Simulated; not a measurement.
How far is this BiB12 from the hull?

Computed with an electronic-structure code, DFT PBE, scalar-relativistic, plane waves, PAW. Settings: cutoff 420 eV, Γ-centred meshes spaced at most about 0.3 Å⁻¹, and about 0.25 Å⁻¹ or finer for metals (2π included), Gaussian smearing. No spin polarisation.

Energies over the elements count from the elements' standard structures at the same level, with no fitted energy shifts.

These are static total energies at zero pressure. Spin–orbit coupling, which can matter for Bi, is left out.

The competitors are the elements and 1 reference phase of this chemical system (from databases or known types: BiB), relaxed at the same level; other known phases may be missing.

The candidate was reached from: ScB12 type (Fm-3m).

Space group Fm-3m (No. 225). a = 7.607 Å, b = 7.607 Å, c = 7.607 Å, α = 90.00°, β = 90.00°, γ = 90.00°
```
atom  site  symmetry       x       y       z
   B   48i      m.m2  0.3311  0.1689  0.0000
  Bi    4a      m-3m  0.0000  0.0000  0.0000
```

Task: Where does it stand against these competitors?

Result: Not stable. Its formation energy is 0.283 eV/atom. The lowest competing mixture at this composition is this:

```csv
phase,space group,source,share of atoms,ΔE_f (eV/atom)
Bi,-,element,0.0769,0.000
B,-,element,0.9231,0.000
```

The mixture lies at 0.000 eV/atom, and the candidate lies 0.28 eV/atom above it. The candidate matches no cell in the subsets of the Crystallography Open Database and the Materials Project at hand. A phase this far over the hull is unlikely to be made. It holds B–B bonds in all directions (shortest 1.74 Å).
